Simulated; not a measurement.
# zigzag SiC nanoribbon (N = 3, H/H2 edges): bands by functional and under strain

Wanted: the relaxed geometry and the bands of the zigzag SiC nanoribbon (N = 3, H/H2 edges).

Method: DFT PBE, plane waves, PAW; relaxation of a wire's period, in the first sound run; inputs show where later runs differ.

## (1) The starting structure

The cell holds 9 atoms: 3 H, 3 Si and 3 C. Cell: a = 15.345 Å, b = 8.760 Å, c = 3.100 Å, α = 90.0°, β = 90.0°, γ = 90.0°. Vacuum lies along a and b. The structure's axis is c.

## (2) Relaxation of atoms and period

Band widths follow the bond lengths, so the wire is relaxed first. The atoms and the third cell vector are free; the box across stays fixed as vacuum. Moments are seeded so that a magnetic state can form if it lies lower. A Fermi-Dirac smearing is set since the result may be a metal. The pressure printed is a third of the stress's trace over the whole box, vacuum included; only the stress along the axis is relaxed.

The input, input.yaml:

```yaml
crystal:
  lattice:
    - [15.345, 0.0, 0.0]
    - [0.0, 8.76, 0.0]
    - [0.0, 0.0, 3.1003709455]
  atoms:
    - { symbol: H, position: [0.228087325, 0.5, 0.0] }
    - { symbol: Si, position: [0.320625611, 0.5, 0.0], spin: 0.5 }
    - { symbol: C, position: [0.55392636, 0.5, 0.0] }
    - { symbol: Si, position: [0.670576735, 0.5, 0.0] }
    - { symbol: C, position: [0.378950798, 0.5, 0.5] }
    - { symbol: Si, position: [0.495601173, 0.5, 0.5] }
    - { symbol: C, position: [0.728901922, 0.5, 0.5], spin: -0.5 }
    - { symbol: H, position: [0.771912675, 0.600456621, 0.5] }
    - { symbol: H, position: [0.771912675, 0.399543379, 0.5] }
magnetization:
  spin_polarized: true
kpoints:
  mp_grid: { grid: [1, 1, 26] }
scf:
  occupations: { method: fermi_dirac, width: 0.05 }
hamiltonian:
  xc: pbe
relax:
  cell: { fix: [a, b, alpha, beta, gamma] }
  max_steps: 60
```

On the command line:

```
$ dft run input.yaml --threads 8 --pin off --max-ram 16384MiB --backend cpu --events-out ev --progress --plain --runs-dir out
```

Numbers of over 12 decimals in the logs are rounded to 6 here.

The log of the run:

```text
Engine: dft, x86_64-unknown-linux-gnu
Pseudopotentials: kind: paw
Pseudopotential: H, paw, valence charge 1, recommended cutoff 420 eV (normal), H.paw
Pseudopotential: Si, paw, valence charge 4, recommended cutoff 420 eV (normal), Si.paw
Pseudopotential: C, paw, valence charge 4, recommended cutoff 420 eV (normal), C.paw
Functional definition: PBE
  parameter kappa = 0.804
  parameter beta = 0.066725
  exchange = pbe_x(kappa = kappa, mu = beta*pi^2/3)
  correlation = pbe_c(beta = beta)
Crystal: 9 atoms, lattice volume = 416.759 Å³
Basis set: ecut = 420 eV, 8125 PW (Γ), exchange–correlation on 216×120×48 points (8 copies of the dense FFT grid, shifted against one another)
Bands: 23, of which v1, the nominal top of the filled ones, is band 14 counted from 1 (13 counted from 0)
Symmetry: 4 space group operations
Space group: Pmm2 (ITA 25), of the structure as read, at distance tolerance 7.5e-5 Å
Magnetic group: BNS 25.57 (UNI 155), of the structure as read, at distance tolerance 7.5e-5 Å
k-points: 14 of 26
Non-local potential: H, projectors of the file, l = 0: 2, l = 1: 1
Non-local potential: Si, projectors of the file, l = 0: 2, l = 1: 2, l = 2: 2
Non-local potential: C, projectors of the file, l = 0: 2, l = 1: 2, l = 2: 1
PAW form: soft (Blöchl's): semilocal exchange-correlation on the pseudo side does not see the compensation charge
PAW one-centre angular grid: H, 110 points (default); XC on 64 Gauss nodes
PAW one-centre angular grid: Si, 110 points (default); XC on 64 Gauss nodes
PAW one-centre angular grid: C, 110 points (default); XC on 64 Gauss nodes
Initial density: superposition of atomic densities (neutral atoms: chi_scale 0, normalization atom)
Starting moments: Σ|m| = 1 μB on 2 of 9 sites
Starting magnetic order: compensated ferrimagnet; no operation exchanges its spin sublattices
Initial wavefunctions: pseudopotential atomic-orbital guess
Functional: x = pbe(κ = 0.804, μ = 0.219515), c = pbe(β = 0.066725)
SCF iter   1: F=—  HF=-2713.433748 eV  |F-HF|=—  |Δ(HF+E_count)|=         —  Δρ=3.62e-2 (↑3.62e-2 ↓3.36e-2)  dr2=2.92e1  dr2_m=7.45e-2  M=0.283 μB ∫|m|=0.429 μB  β_m=0.30  ethr=3.10e-3  ⟨swp⟩=11.5  Hψ=4799  notcnv=0  defer=3
preconditioner: auto → LDOS  [metal: Δε(μ)=0.034 eV  Ē_g=10.611 eV  σ=0.050 eV  W_gap=0.17  n_scr=32 (ndim 8)  ℏωp=8.3 eV  f_vac=0.578  D(μ)=4.25/eV (n_scr^D=16)]
spin=Collinear: LDOS preconditioning applied to the charge; magnetization (m = ρ↑ − ρ↓) channel mixes plain (no charge-response kernel on spin).
SCF iter   2: F=—  HF=-2706.550351 eV  |F-HF|=—  |Δ(HF+E_count)|=    6.88e0  Δρ=1.81e-2 (↑1.81e-2 ↓1.62e-2)  dr2=6.42e0  dr2_m=4.09e-2  M=0.288 μB ∫|m|=0.415 μB  β_m=0.30  ethr=3.10e-3  ⟨swp⟩=4.5  Hψ=1891  notcnv=0  defer=51
SCF iter   3: F=—  HF=-2704.870247 eV  |F-HF|=—  |Δ(HF+E_count)|=    1.68e0  Δρ=9.63e-3 (↑9.63e-3 ↓9.16e-3)  dr2=1.05e0  dr2_m=2.32e-2  M=0.293 μB ∫|m|=0.417 μB  β_m=0.30  ethr=3.10e-3  ⟨swp⟩=4.1  Hψ=1650  notcnv=0  defer=63
SCF iter   4: F=—  HF=-2704.705781 eV  |F-HF|=—  |Δ(HF+E_count)|=   1.64e-1  Δρ=4.11e-3 (↑3.99e-3 ↓4.11e-3)  dr2=2.44e-1  dr2_m=1.34e-2  M=0.321 μB ∫|m|=0.427 μB  β_m=0.30  ethr=3.10e-3  ⟨swp⟩=3.8  Hψ=1371  notcnv=0  defer=68
SCF iter   5: F=—  HF=-2704.697103 eV  |F-HF|=—  |Δ(HF+E_count)|=   8.68e-3  Δρ=2.59e-3 (↑2.59e-3 ↓2.40e-3)  dr2=1.03e-1  dr2_m=8.12e-3  M=0.389 μB ∫|m|=0.487 μB  β_m=0.30  ethr=9.05e-4  ⟨swp⟩=3.5  Hψ=1026  notcnv=0  defer=68
SCF iter   6: F=—  HF=-2704.693558 eV  |F-HF|=—  |Δ(HF+E_count)|=   3.54e-3  Δρ=1.91e-3 (↑1.91e-3 ↓1.65e-3)  dr2=4.25e-2  dr2_m=5.90e-3  M=0.480 μB ∫|m|=0.577 μB  β_m=0.30  ethr=3.83e-4  ⟨swp⟩=2.1  Hψ=871  notcnv=0  defer=68
SCF iter   7: F=—  HF=-2704.694033 eV  |F-HF|=—  |Δ(HF+E_count)|=   4.74e-4  Δρ=1.55e-3 (↑1.24e-3 ↓1.55e-3)  dr2=1.70e-2  dr2_m=5.75e-3  M=0.590 μB ∫|m|=0.688 μB  β_m=0.30  ethr=1.57e-4  ⟨swp⟩=3.4  Hψ=1204  notcnv=0  defer=69
SCF iter   8: F=—  HF=-2704.704327 eV  |F-HF|=—  |Δ(HF+E_count)|=   1.03e-2  Δρ=1.53e-3 (↑1.15e-3 ↓1.53e-3)  dr2=1.27e-2  dr2_m=6.30e-3  M=0.695 μB ∫|m|=0.803 μB  β_m=0.30  ethr=6.30e-5  ⟨swp⟩=2.6  Hψ=972  notcnv=0  defer=65
SCF iter   9: F=—  HF=-2704.714806 eV  |F-HF|=—  |Δ(HF+E_count)|=   1.05e-2  Δρ=1.47e-3 (↑1.32e-3 ↓1.47e-3)  dr2=6.94e-3  dr2_m=7.10e-3  M=0.797 μB ∫|m|=0.919 μB  β_m=0.30  ethr=4.69e-5  ⟨swp⟩=2.6  Hψ=890  notcnv=0  defer=65
SCF iter  10: F=—  HF=-2704.727196 eV  |F-HF|=—  |Δ(HF+E_count)|=   1.24e-2  Δρ=1.46e-3 (↑1.35e-3 ↓1.46e-3)  dr2=1.35e-3  dr2_m=7.39e-3  M=0.880 μB ∫|m|=1.019 μB  β_m=0.30  ethr=2.57e-5  ⟨swp⟩=2.5  Hψ=1076  notcnv=0  defer=65
SCF iter  11: F=—  HF=-2704.740206 eV  |F-HF|=—  |Δ(HF+E_count)|=   1.30e-2  Δρ=1.34e-3 (↑1.34e-3 ↓1.32e-3)  dr2=2.58e-4  dr2_m=6.71e-3  M=0.942 μB ∫|m|=1.101 μB  β_m=0.30  ethr=5.00e-6  ⟨swp⟩=2.0  Hψ=972  notcnv=0  defer=65
Mixer restart at iter 11: flushing history
spin-set hold released at iteration 11 (site moments contracting): the magnetisation degrees of freedom join the quasi-Newton model from the next iteration; the mixer history was flushed
SCF iter  12: F=—  HF=-2704.751883 eV  |F-HF|=—  |Δ(HF+E_count)|=   1.17e-2  Δρ=1.21e-3 (↑1.21e-3 ↓1.15e-3)  dr2=7.00e-4  dr2_m=5.28e-3  M=0.977 μB ∫|m|=1.155 μB  β_m=0.65  ethr=9.55e-7  ⟨swp⟩=3.4  Hψ=1229  notcnv=0  defer=65
SCF iter  13: F=—  HF=-2704.773290 eV  |F-HF|=—  |Δ(HF+E_count)|=   2.14e-2  Δρ=6.27e-4 (↑6.27e-4 ↓4.68e-4)  dr2=3.39e-3  dr2_m=1.06e-3  M=0.999 μB ∫|m|=1.241 μB  β_m=0.82  ethr=9.55e-7  ⟨swp⟩=3.4  Hψ=1649  notcnv=0  defer=65
SCF iter  14: F=—  HF=-2704.772923 eV  |F-HF|=—  |Δ(HF+E_count)|=   3.67e-4  Δρ=5.13e-4 (↑4.88e-4 ↓5.13e-4)  dr2=6.08e-4  dr2_m=8.66e-4  M=0.999 μB ∫|m|=1.247 μB  β_m=0.78  ethr=9.55e-7  ⟨swp⟩=2.1  Hψ=1159  notcnv=0  defer=65
SCF iter  15: F=—  HF=-2704.775176 eV  |F-HF|=—  |Δ(HF+E_count)|=   2.25e-3  Δρ=2.94e-4 (↑2.94e-4 ↓2.85e-4)  dr2=3.43e-4  dr2_m=2.96e-4  M=1.000 μB ∫|m|=1.271 μB  β_m=0.79  ethr=9.55e-7  ⟨swp⟩=2.6  Hψ=1109  notcnv=0  defer=65
SCF iter  16: F=—  HF=-2704.776362 eV  |F-HF|=—  |Δ(HF+E_count)|=   1.19e-3  Δρ=7.92e-5 (↑7.92e-5 ↓7.51e-5)  dr2=1.37e-4  dr2_m=1.74e-5  M=1.000 μB ∫|m|=1.293 μB  β_m=0.87  ethr=9.55e-7  ⟨swp⟩=2.6  Hψ=1108  notcnv=0  defer=65
SCF iter  17: F=—  HF=-2704.776404 eV  |F-HF|=—  |Δ(HF+E_count)|=   4.23e-5  Δρ=4.58e-5 (↑4.58e-5 ↓3.07e-5)  dr2=1.96e-5  dr2_m=4.10e-6  M=1.000 μB ∫|m|=1.301 μB  β_m=0.91  ethr=5.06e-7  ⟨swp⟩=2.0  Hψ=908  notcnv=0  defer=65
[...]
SCF 3 converged in 10 iterations: F = -2705.045280 eV  dr2 = 1.16e-9
relax step   3: F+E_penalty+E_count = -2705.04528040 eV  Δ(F+E_penalty+E_count) = -5.286e-2 eV  max|allowed force component| = 2.489e-1 eV/Å  Δτ_max = 0.0332 Å  P = +0.079 GPa  Ω = 419.994 Å³  energy of the carried Pulay correction = -1.134e-3 eV  fix = [a, b, alpha, beta, gamma]  reactions: a +0.044, b +0.024 GPa  (10 SCF iters, dr2 threshold 9.00e-7 eV, accepted)
[...]
relax step   4: F+E_penalty+E_count = -2705.04620842 eV  Δ(F+E_penalty+E_count) = -9.280e-4 eV  max|allowed force component| = 4.619e-2 eV/Å  Δτ_max = 0.0042 Å  P = +0.084 GPa  Ω = 420.174 Å³  energy of the carried Pulay correction = -1.197e-3 eV  fix = [a, b, alpha, beta, gamma]  reactions: a +0.072, b +0.069 GPa  (8 SCF iters, dr2 threshold 9.00e-7 eV, accepted)
[...]
relax step   5: F+E_penalty+E_count = -2705.04639611 eV  Δ(F+E_penalty+E_count) = -1.877e-4 eV  max|allowed force component| = 6.533e-3 eV/Å  Δτ_max = 0.0028 Å  P = +0.004 GPa  Ω = 420.656 Å³  energy of the carried Pulay correction = -1.365e-3 eV  fix = [a, b, alpha, beta, gamma]  reactions: a -0.006, b +0.038 GPa  (8 SCF iters, dr2 threshold 1.33e-7 eV, accepted)
Initial wavefunctions: pseudopotential atomic-orbital guess (no wavefunctions were taken with the density)
iter 1 solved again at ethr=1.46e-6 eV; its pass at ethr=3.10e-3 eV (dr2=3.94e-4 eV) is discarded
SCF iter   1: F=—  HF=-2705.047316 eV  |F-HF|=—  |Δ(HF+E_count)|=         —  Δρ=1.98e-5 (↑1.98e-5 ↓1.93e-5)  dr2=4.55e-7  dr2_m=1.92e-9  M=0.996 μB ∫|m|=1.316 μB  β_m=0.30  ethr=1.46e-6  ⟨swp⟩=3.9  Hψ=6524  notcnv=0
eigensolver tolerance schedule: the retry pair's looser diagonalisation over-reported the residual by 863.64 of it (diagonalisation noise at 0.68 of the residual, at the tolerance the schedule requests for it); recorded, not acted on — ethr = c·dr2/N_el stays at c = 1.0e-1
preconditioner: auto → Resta (q_TF=auto, 1.726 Å⁻¹)  ε∞=1.8  [insulator: Δε(μ)=0.301 eV  Ē_g=10.201 eV  σ=0.050 eV  W_gap=0.91  n_scr=32 (ndim 8)  ℏωp=9.3 eV  f_vac=0.633  D(μ)=0.30/eV (n_scr^D=0)  ε∞_Penn≈1.8  vacuum switching on, ρ_ref=7.5e-3 e/Å³]
spin=Collinear: Resta preconditioning applied to the charge; magnetization (m = ρ↑ − ρ↓) channel mixes plain (no charge-response kernel on spin).
SCF iter   2: F=—  HF=-2705.047634 eV  |F-HF|=—  |Δ(HF+E_count)|=   3.18e-4  Δρ=1.38e-5 (↑1.38e-5 ↓1.35e-5)  dr2=1.81e-7  dr2_m=9.63e-10  M=0.996 μB ∫|m|=1.316 μB  β_m=0.53  ethr=1.69e-9  ⟨swp⟩=2.4  Hψ=1106  notcnv=0
SCF iter   3: F=—  HF=-2705.047974 eV  |F-HF|=—  |Δ(HF+E_count)|=   3.40e-4  Δρ=3.45e-6 (↑3.45e-6 ↓3.33e-6)  dr2=3.66e-8  dr2_m=2.19e-10  M=0.996 μB ∫|m|=1.316 μB  β_m=0.52  ethr=6.72e-10  ⟨swp⟩=2.4  Hψ=1067  notcnv=0
SCF iter   4: F=—  HF=-2705.048009 eV  |F-HF|=—  |Δ(HF+E_count)|=   3.52e-5  Δρ=9.88e-7 (↑9.88e-7 ↓6.62e-7)  dr2=3.09e-8  dr2_m=4.59e-10  M=0.996 μB ∫|m|=1.316 μB  β_m=0.41  ethr=1.36e-10  ⟨swp⟩=2.6  Hψ=1091  notcnv=0
SCF iter   5: F=—  HF=-2705.048011 eV  |F-HF|=—  |Δ(HF+E_count)|=   1.59e-6  Δρ=2.72e-7 (↑2.72e-7 ↓2.53e-7)  dr2=8.35e-10  dr2_m=1.55e-11  M=0.996 μB ∫|m|=1.316 μB  β_m=0.52  ethr=1.15e-10  ⟨swp⟩=1.9  Hψ=796  notcnv=0
SCF iter   6: F=—  HF=-2705.048023 eV  |F-HF|=—  |Δ(HF+E_count)|=   1.24e-5  Δρ=1.12e-7 (↑1.12e-7 ↓8.53e-8)  dr2=3.04e-10  dr2_m=8.31e-12  M=0.996 μB ∫|m|=1.316 μB  β_m=0.55  ethr=3.09e-12  ⟨swp⟩=3.1  Hψ=1287  notcnv=0
SCF iter   7: F=-2705.048023 eV  HF=-2705.048023 eV  |F-HF|=2.11e-10  |Δ(HF+E_count)|=  3.90e-10  Δρ=3.88e-8 (↑2.61e-8 ↓3.88e-8)  dr2=1.98e-11  dr2_m=1.02e-12  M=0.996 μB ∫|m|=1.316 μB  ethr=1.00e-12  ⟨swp⟩=2.8  Hψ=2375  notcnv=0
the starting moments, 1 μB in size (2 sites), cancel, and the state that the SCF closed on does not: its net magnetisation is 1.0e0 μB in size, over 0.1 of its absolute magnetisation of 1.3e0 μB.
SCF 6 converged in 7 iterations: F = -2705.048023 eV  dr2 = 1.98e-11
relax step   6: F+E_penalty+E_count = -2705.04802312 eV  Δ(F+E_penalty+E_count) = -1.627e-3 eV  max|allowed force component| = 6.828e-3 eV/Å  Δτ_max = 0.0000 Å  P = +0.009 GPa  Ω = 420.656 Å³  fix = [a, b, alpha, beta, gamma]  reactions: a -0.005, b +0.038 GPa  stress off target by 5.72e-3 GPa on what of the cell is left free  SCF on the basis re-selected at this cell (its energy is not comparable with the rows above)  (7 SCF iters)
basis re-selected at this cell: Δ(F+E_penalty+E_count) = -1.627e-3 eV, ΔP = +0.005 GPa vs the last step (what re-selecting the basis moved, of the pressure what is left beyond the Pulay correction that the steps carried, after the strain that the cell walked since its last selection, with what the two solves' SCF thresholds leave and, on support functions, any second-order correction that the steps lacked; it is no m [...]
SCF converged after 7 iterations
Magnetization: 0.9964 μB (13.9982 up, 13.0018 down)
Absolute magnetization: 1.3164 μB (∫|ρ↑−ρ↓|, with the PAW one-centre terms)
Spin contamination: 0.0159 ħ² per cell (⟨S²⟩ above its minimum at these occupations)
Per-site moments (μB) at R_I (Å): [(-0.00595753, 0.614463), (0.025938, 0.614463), (-0.046351, 0.732199), (0.071199, 0.732199), (-0.044900, 0.735366), (0.039145, 0.741455), (-0.00703956, 0.455491), (0.014512, 0.455491), (0.014512, 0.455491)]
Free energy (F): -2705.048023 eV
Harris-Foulkes:  -2705.048023 eV  (|F-HF|=2.11e-10)
Internal energy: -2705.044284 eV  (E = F + TS)
E sigma→0 (E₀):  -2705.046154 eV
Entropy (-TS):   -0.003739 eV (-0.415 meV/atom)
Fermi energy:    -0.427841 eV
--- Per-component energies (eV) ---
  E_band       = -222.105931
  E_kinetic    = 433.938550
  E_local      = -3290.280912  (includes V_loc(G=0)·N_el)
  E_nonlocal   = 162.837419
  E_hartree    = 1426.450897
  E_xc         = -335.671196
  E_vxc        = -351.957503  (∫ρ·V_xc dr)
  E_paw        = -1837.880352  (= ΣΔE_a)
  E_vpaw       = -29.541600  (= ΣTr[D̂ρ^β])
  E_aug_tail   = -0.003855  (compensation charges beyond the density's cutoff)
  E_ewald      = 735.565165
  E_smearing   = -0.003739  (= −TS)
  E_closure    = 0.000000  (closes the sum)
  Σ components = -2705.048023   (vs F -2705.048023, Δ=0.00e0)
--- Forces (eV/Å), atoms counted from 1 ---
  atom   1  H      0.00138661     0.00000000     0.00000000
  atom   2  Si    -0.00263964    -0.00000000    -0.00000000
  atom   3  C      0.00682856     0.00000000     0.00000000
  atom   4  Si    -0.00365455    -0.00000000    -0.00000000
  atom   5  C     -0.00083678     0.00000000    -0.00000000
  atom   6  Si    -0.00387382    -0.00000000    -0.00000000
  atom   7  C      0.00376068     0.00000000     0.00000000
  atom   8  H     -0.00048467     0.00012915    -0.00000000
  atom   9  H     -0.00048467    -0.00012915    -0.00000000
  max |Σ_I F_I| component: 1.73e-6 eV/Å
--- Stress (GPa, compression-positive) ---
       -0.004904      -0.000000      -0.000000
       -0.000000       0.037921      -0.000000
       -0.000000      -0.000000      -0.005718
  P = ⅓ Tr σ = 0.0091 GPa (0.091 kbar)
--- Relaxed structure (5 steps of the walk, 5 accepted, 1 SCFs on fresh bases) ---
  F+E_penalty+E_count = -2705.04802312 eV   max|allowed force component| = 6.828e-3 eV/Å   (the final SCF, on the basis selected at the relaxed cell)
  cell:  # Å, volume = 420.6559 Å³
    - [15.345, 0, 0]
    - [0, 8.76, 0]
    - [0, 0, 3.129363]
  atoms:
    - { symbol: H, position: [0.222856, 0.500000, 0] }
    - { symbol: Si, position: [0.319931, 0.500000, 0] }
    - { symbol: C, position: [0.551511, 0.500000, 0] }
    - { symbol: Si, position: [0.667186, 0.500000, 0] }
    - { symbol: C, position: [0.375603, 0.500000, 0.500000] }
    - { symbol: Si, position: [0.492740, 0.500000, 0.500000] }
    - { symbol: C, position: [0.734516, 0.500000, 0.500000] }
    - { symbol: H, position: [0.778077, 0.600333, 0.500000] }
    - { symbol: H, position: [0.778077, 0.399667, 0.500000] }
```

Run time: 20 s. Hardware: 8 threads of Intel Xeon Platinum 8488C (Sapphire Rapids), shared host; peak memory 1 GiB.

Step by step:

| step | energy less that of the first step (eV) | largest force component (eV/Å) | pressure (GPa) | volume (Å³) |
| --- | --- | --- | --- | --- |
| 1 | 0.0000 | 2.9471 | 1.23 | 416.76 |
| 2 | -0.2162 | 1.3916 | 0.54 | 417.97 |
| 3 | -0.2691 | 0.2489 | 0.08 | 419.99 |
| 4 | -0.2700 | 0.0462 | 0.08 | 420.17 |
| 5 | -0.2702 | 0.0065 | 0.00 | 420.66 |
| 6* | -0.2718 | 0.0068 | 0.01 | 420.66 |

Relaxation steps marked * repeat the geometry before them on a plane-wave basis chosen anew for their cell, so energy and pressure can jump there.

The run keeps the 4 symmetry operations that it works with, so distortions that break them were not tested.

| cell as run | before | after | change |
| --- | --- | --- | --- |
| c (Å) | 3.100 | 3.129 | +0.9 % |

The atoms that moved most (Å, along periodic axes as changes of fractional coordinates times the final cell, across vacuum about the mean position):

| atom | dx | dy | dz | length |
| --- | --- | --- | --- | --- |
| H9 | 0.095 | 0.001 | 0.000 | 0.095 |
| H8 | 0.095 | -0.001 | 0.000 | 0.095 |
| C7 | 0.086 | 0.000 | 0.000 | 0.086 |
| H1 | -0.080 | 0.000 | 0.000 | 0.080 |
| Si4 | -0.052 | 0.000 | 0.000 | 0.052 |
| C5 | -0.051 | 0.000 | 0.000 | 0.051 |
| Si6 | -0.044 | 0.000 | 0.000 | 0.044 |
| C3 | -0.037 | 0.000 | 0.000 | 0.037 |

Final coordinates:

```cif
data_structure
_symmetry_space_group_name_H-M 'P 1'
_symmetry_Int_Tables_number 1
_cell_length_a 15.3450
_cell_length_b 8.7600
_cell_length_c 3.1294
_cell_angle_alpha 90.000
_cell_angle_beta 90.000
_cell_angle_gamma 90.000
_cell_volume 420.66
loop_
_atom_site_label
_atom_site_type_symbol
_atom_site_fract_x
_atom_site_fract_y
_atom_site_fract_z
_atom_site_occupancy
H1 H 0.22286 0.50000 0.00000 1
Si2 Si 0.31993 0.50000 0.00000 1
C3 C 0.55151 0.50000 0.00000 1
Si4 Si 0.66719 0.50000 0.00000 1
C5 C 0.37560 0.50000 0.50000 1
Si6 Si 0.49274 0.50000 0.50000 1
C7 C 0.73452 0.50000 0.50000 1
H8 H 0.77808 0.60033 0.50000 1
H9 H 0.77808 0.39967 0.50000 1
```

Numbers from this step:

```yaml
energy_at_zero_smearing: -2705.0462 eV
total_moment: 0.9964 μB
absolute_moment: 1.316 μB
cell_length_along_the_wire: 3.129 Å
```

The cell's length comes to 3.129 Å with an absolute moment of 1.32 μB a cell.

[end of part 1 of 4]

[Logs are printed without paths, hosts, clocks, repeated set-up lines and the standing remarks that a program may print on its own settings, such as how far it seeks lower states.]

[Hosts, paths, dates, database ids (printed as entryN), source tags and the programs' standing remarks are cut or masked in the printed files.]
